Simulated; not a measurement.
Computed with an electronic-structure code, DFT PBE, scalar-relativistic, plane waves, PAW. Settings: cutoff 420 eV, Γ-centred meshes spaced at most about 0.3 Å⁻¹, and about 0.25 Å⁻¹ or finer for metals (2π included), Gaussian smearing. No spin polarisation.

Temperature and zero-point effects are left out.

Compare these two cells of Sc₂GaBiO₂, each relaxed at this level.

A.

Space group P4/mmm (No. 123). a = 4.236 Å, b = 4.236 Å, c = 6.248 Å, α = 90.00°, β = 90.00°, γ = 90.00°
| atom | site | symmetry | x | y | z |
| --- | --- | --- | --- | --- | --- |
| Sc | 1a | 4/mmm | 0.0000 | 0.0000 | 0.0000 |
| Sc | 1c | 4/mmm | 0.5000 | 0.5000 | 0.0000 |
| Ga | 1b | 4/mmm | 0.0000 | 0.0000 | 0.5000 |
| Bi | 1d | 4/mmm | 0.5000 | 0.5000 | 0.5000 |
| O | 2f | mmm. | 0.0000 | 0.5000 | 0.0000 |

B.

Space group P4mm (No. 99). a = 3.814 Å, b = 3.814 Å, c = 7.181 Å, α = 90.00°, β = 90.00°, γ = 90.00°
```
atom  site  symmetry       x       y       z
  Sc    1a       4mm  0.0000  0.0000  0.6599
  Sc    1b       4mm  0.5000  0.5000  0.9146
  Ga    1b       4mm  0.5000  0.5000  0.3875
  Bi    1a       4mm  0.0000  0.0000  0.2143
   O    2c      2mm.  0.5000  0.0000  0.7910
```

Question: Which is lower in energy, and by how much?

Answer: B is lower, by 158 meV/atom. A has space group P4/mmm (No. 123), 18.7 Å³/atom and no gap on its mesh; B has space group P4mm (No. 99), 17.4 Å³/atom and no gap. Counting O atoms around Bi, Ga and Sc (those within 1.25 times the shortest such distance or 1.15 times the sum of covalent radii; the shortest distance is added where it is long for a bond), A has Sc 4, Ga 8 from 3.8 Å, Bi 8 from 3.8 Å and B has Sc 4, Ga 4 from 3.5 Å, Bi 4 from 3.6 Å. The denser one is the lower, and pressure would at first widen the difference. In A, around Sc on its first site lie 4 O at 2.12 Å, 4 Sc at 3.00 Å and 2 Ga at 3.12 Å; Ga has 4 Bi at 3.00 Å and 2 Sc at 3.12 Å; around Bi lie 4 Ga at 3.00 Å and 2 Sc at 3.12 Å; around O lie 4 Sc at 2.12 Å; 1 more site not described. In B, Sc on its first site is surrounded by 4 O at 2.13 Å, 1 Bi at 3.20 Å, 4 Sc at 3.26 Å and 4 Ga at 3.33 Å; Ga is surrounded by 4 Bi at 2.97 Å and 5 Sc at 3.33–3.40 Å; Bi has 4 Ga at 2.97 Å, 1 Sc at 3.20 Å and 4 Sc at 3.45 Å; O is surrounded by 4 Sc at 2.10–2.13 Å and 4 O at 2.70 Å; 1 more site not described. Both come from invented guesses.

Spin–orbit coupling, which can matter for Bi, is left out. Cells relaxed within their symmetry can be saddle points.
